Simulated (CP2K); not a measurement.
Runs of CP2K 2026.2 on CuO. It takes space group P4/nmm (No. 129, tetragonal). The conventional cell has a = 3.175 Å, b = 3.175 Å, c = 4.650 Å, α = 90.00°, β = 90.00°, γ = 90.00°. Cu (site symmetry -4m2) has 4 O at 2.02 Å and 4 Cu at 2.25 Å as nearest neighbours. Around O (site symmetry 4mm) lie 4 Cu at 2.02 Å. The cell was built by a generator and needn't be a form met in nature.

```csv
task,level,potentials or basis,cell,k mesh,smearing,EPS_DEFAULT,k points reduced by the point group,NGRIDS,points a segment of the path (NPOINTS),bands added on the path,gap on the mesh (eV),pressure (GPa),largest force (eV/Å)
band structure,LDA,"GTH_POTENTIALS Cu GTH-PADE-q11, O GTH-PADE-q6; TZVP-MOLOPT-PBE-GTH basis",as given,8 × 8 × 6,fermi-dirac 0.05 eV,1.0E-9,yes,4,10,2,none,6.9,(a)
band structure,PBEsol,"POTENTIAL_UZH Cu GTH-PBE-q11, O GTH-PBE-q6; TZVP-MOLOPT-PBE-GTH basis",as given,8 × 8 × 6,fermi-dirac 0.0259 eV,1.0E-9,yes,5,10,2,none,13.6,(b)
relaxation of cell and atoms,PBE,"POTENTIAL_UZH Cu GTH-PBE-q11, O GTH-PBE-q6; TZVP-MOLOPT-PBE-GTH basis",relaxed,6 × 6 × 5,fermi-dirac 0.1 eV,1.0E-9,-,4,-,-,none,0.0,0.01
single point,LDA,"GTH_POTENTIALS Cu GTH-PADE-q11, O GTH-PADE-q6; DZVP-MOLOPT-SR-GTH basis",as given,6 × 6 × 5,fermi-dirac 0.05 eV,1.0E-10,yes,4,-,-,none,7.6,1.36
single point,PBE,"POTENTIAL_UZH Cu GTH-PBE-q11, O GTH-PBE-q6; TZVP-MOLOPT-PBE-GTH basis",as given,8 × 8 × 6,fermi-dirac 0.05 eV,1.0E-10,yes,5,-,-,none,19.6,(c)
```

Alike in all rows: no spin polarisation.

Estimate the missing entries.

(a) 1.41; (b) 1.05; (c) 0.72.

Caveats: the basis of atomic orbitals isn't converged, which shifts pressures, moduli and gaps; the run has no spin polarisation; semilocal functionals often make such compounds metallic where correlation or magnetic order opens a gap, which also shifts bond lengths; forces of over 1 eV/Å show positions far from the minimum, so gaps and moduli don't describe the material at rest (some runs); the potentials were made for another functional, which shifts forces and pressure (some runs); so large a pressure means that the cell lies far from this level's equilibrium, or that cutoff or potentials fall short (some runs).

A k mesh can miss the band edges.

A gap of «none» marks a metal or a gap under the smearing width.

Not every run made on this cell is shown here.

Wall times with 4 atoms in the input: LDA single point, 39 s on 2 MPI ranks; PBEsol band structure, 77 s on 2 MPI ranks; LDA band structure, 84 s on 2 MPI ranks; PBE single point, 92 s on 2 MPI ranks; PBE cell relaxation, 66 min on 2 threads. They ran on AMD EPYC (Zen 3) or Arm Neoverse V1. Launch command of the longest: `OMP_NUM_THREADS=2 cp2k.psmp -i cuo_vcrelax.inp -o cuo_vcrelax.out`. This isn't a like-for-like benchmark. The hosts were shared with other jobs.
